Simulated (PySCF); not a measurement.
The system is C2O2H4, in a box.

```
C O H
1.0
    13.00000    0.00000    0.00000
     0.00000   12.00000    0.00000
     0.00000    0.00000   12.00000
C O H
2 2 4
Direct
  0.42508 0.54424 0.46480
  0.50880 0.52370 0.52515
  0.58905 0.59345 0.53114
  0.52601 0.43207 0.58824
  0.41954 0.62039 0.41743
  0.36218 0.48546 0.46254
  0.63982 0.56057 0.57942
  0.46769 0.38311 0.58280
```

Base run:

```yaml
Program: PySCF 2.14.0
Functional: B3PW91
Dispersion: D3
Potentials_or_basis: 6-31g* (all-electron)
k_mesh: 1 × 1 × 1
Occupations: fixed
Spin: no spin polarisation
```

Its results: gap between the frontier levels 7.64 eV.

Problem. After a change of settings the same cell gave: gap between the frontier levels 6.80 eV. Which change was it?
A. functional from B3PW91 to PBE; dispersion from D3 to none
B. functional from B3PW91 to PBEsol; dispersion from D3 to D4
C. functional from B3PW91 to revTPSS; dispersion from D3 to D4
D. functional from B3PW91 to MN15-L

Solution. D.

Caveats: this is a molecule in a periodic box at the Γ point, so its band gap is the HOMO-LUMO gap; the basis of atomic orbitals isn't converged, which shifts pressures, moduli and gaps.

Time and hardware: 5 timed runs behind this (inputs of 8 atoms) took 17 to 28 s of wall time each (median 18 s), on 2 threads of Intel Xeon at 2.7 GHz. The hosts were shared, so the times are rough.
